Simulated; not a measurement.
Level of theory: DFT PBE, scalar-relativistic, plane waves, PAW. All cells share a 420 eV cutoff and Γ-centred k meshes spaced at most about 0.3 Å⁻¹ (about 0.25 or finer for metals, 2π included). No spin polarisation.

Each guess is relaxed in cell and atoms at zero pressure, on a coarse mesh first where it starts far from rest and then on a converged one. The steps can't lower the symmetry of the start, but it can rise. Energies are static (0 K, no zero-point motion).

Two unrelaxed guesses for Ga2GeSe2:

A.

```cif
data_structure
_symmetry_space_group_name_H-M 'P4/mmm'
_symmetry_Int_Tables_number 123
_cell_length_a 4.0815
_cell_length_b 4.0815
_cell_length_c 7.3086
_cell_angle_alpha 90.000
_cell_angle_beta 90.000
_cell_angle_gamma 90.000
_cell_volume 121.75
loop_
_atom_site_label
_atom_site_type_symbol
_atom_site_symmetry_multiplicity
_atom_site_Wyckoff_symbol
_atom_site_fract_x
_atom_site_fract_y
_atom_site_fract_z
_atom_site_occupancy
Ga1 Ga 2 f 0.00000 0.50000 0.00000 1
Ge1 Ge 1 c 0.50000 0.50000 0.00000 1
Se1 Se 2 h 0.50000 0.50000 0.26722 1
```

B.

```cif
data_structure
_symmetry_space_group_name_H-M 'I4/mmm'
_symmetry_Int_Tables_number 139
_cell_length_a 4.3222
_cell_length_b 4.3222
_cell_length_c 11.8379
_cell_angle_alpha 90.000
_cell_angle_beta 90.000
_cell_angle_gamma 90.000
_cell_volume 221.15
loop_
_atom_site_label
_atom_site_type_symbol
_atom_site_symmetry_multiplicity
_atom_site_Wyckoff_symbol
_atom_site_fract_x
_atom_site_fract_y
_atom_site_fract_z
_atom_site_occupancy
Ga1 Ga 4 e 0.00000 0.00000 0.37500 1
Ge1 Ge 2 a 0.00000 0.00000 0.00000 1
Se1 Se 4 d 0.00000 0.50000 0.25000 1
```

Question: Where do they end, and which end is lower?

Answer: B ends lower, by 0.46 eV/atom. A: P4/mmm at 24.4 Å³/atom → P4/mmm at 41.6 Å³/atom; B: I4/mmm at 22.1 Å³/atom → I4/mmm at 21.8 Å³/atom. Counting Ge or Se atoms around Ga (for each partner element, those within 1.25 times its shortest distance or 1.15 times the sum of covalent radii, where it is the nearest in units of that sum or under 1.3), the end of A has Ga 2 and the end of B has Ga 5. The end of A holds Se–Se pairs (shortest 2.59 Å); in the end of B the shortest Se–Se distance is 3.68 Å. End of A. Conventional cell: a = 5.283 Å, c = 7.459 Å. Around Ga lie 2 Ge at 2.64 Å; Ge has 2 Se at 2.44 Å and 4 Ga at 2.64 Å; around Se lie 1 Ge at 2.44 Å and 1 Se at 2.59 Å. End of B. Conventional cell: a = 5.210 Å, c = 8.047 Å. Ga is surrounded by 1 Ga at 2.50 Å, 4 Se at 2.71 Å and 1 Ge at 2.77 Å; Ge is surrounded by 2 Ga at 2.77 Å; around Se lie 4 Ga at 2.71 Å.

Ends held by symmetry can be saddle points. Neither end is the lowest form computed: that has space group P-3m1 (No. 164) and lies 0.45 eV/atom below the better end. Some structure types and database cells were kept out of the candidates from the start, so a known form may be missing.
